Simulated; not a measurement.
A trial structure of LiFeCl₄ was built thus: random cell by space group and Wyckoff sites (Cmmm, No. 65). The dimensions are guesses.

```cif
data_structure
_symmetry_space_group_name_H-M 'Cmmm'
_symmetry_Int_Tables_number 65
_cell_length_a 7.1451
_cell_length_b 8.2914
_cell_length_c 4.8956
_cell_angle_alpha 90.000
_cell_angle_beta 90.000
_cell_angle_gamma 90.000
_cell_volume 290.03
loop_
_atom_site_label
_atom_site_type_symbol
_atom_site_symmetry_multiplicity
_atom_site_Wyckoff_symbol
_atom_site_fract_x
_atom_site_fract_y
_atom_site_fract_z
_atom_site_occupancy
Li1 Li 2 b 0.50000 0.00000 0.00000 1
Fe1 Fe 2 a 0.00000 0.00000 0.00000 1
Cl1 Cl 8 p 0.23262 0.11805 0.00000 1
```

The calculation used DFT PBE, scalar-relativistic, plane waves, PAW. Cutoff 420 eV, Gaussian smearing, Γ-centred meshes. Cell and atoms relax first on a coarse mesh, the cell is then made exact in the group found at 0.06 to 0.08 Å, and last on a converged mesh; the steps can't lower the symmetry of their start. Collinear spin, starting moments Fe 4.0 μB.

A guess keeps its type if space group and coordination stay and the shape of the cell changes little (axis ratios within about 15 %, angles within 6°); the volume may change.

**Question.** Does this structure survive the relaxation?

**Answer.** It doesn't keep its type. The symmetry stays Cmmm (No. 65). The volume per atom grows by 65.5 %, from 24.2 to 40.0 Å³. The shortest distance goes from 1.93 Å (Fe–Cl) to 2.20 Å (Fe–Cl). Counting neighbours within 15 % of an atom's shortest distance, the start has Cl 4, Fe 4, Li 4 and the end Cl 2, Fe 4, Li 4. In detail, at the end around Li lie 4 Cl at 2.40 Å; Fe is surrounded by 4 Cl at 2.20 Å; Cl has 1 Fe at 2.20 Å and 1 Li at 2.40 Å.

```
CELL_PARAMETERS angstrom
3.36734 -7.12006 0.00000
3.36734 7.12006 0.00000
0.00000 0.00000 5.00588
ATOMIC_POSITIONS crystal
Li 0.50000 0.50000 0.00000
Fe 0.00000 0.00000 0.00000
Cl 0.12014 0.33910 0.00000
Cl 0.87986 0.66090 0.00000
Cl 0.33910 0.12014 0.00000
Cl 0.66090 0.87986 0.00000
```

The last run used collinear spin, a 6×6×8 mesh (in the run's order of axes) for its 6-atom cell and Gaussian smearing of 0.01 eV. Weakly bound directions are ill-defined at this level, which has no dispersion term. No Hubbard U is applied to the 3d shell of Fe. The magnetic state reached may not be the lowest. Symmetry constrained the relaxation, so the result can be a saddle point. Another cell of the same search, in R3m, lies 105 meV/atom lower, so this cell isn't the stable form at this level.

Cost: 5 of the runs behind this (inputs of 6 atoms; 1 unconverged or failed) lasted 27 s to 3.7 min of wall time each (median 44 s), on one thread of AMD EPYC 9R45 (Zen 5). Launch command: `dft run input.yaml --threads 1 --pin off --max-ram 2560MiB --backend cpu --events-out ev --progress --plain --runs-dir out`. The hosts were shared with other jobs. The program was a development build.
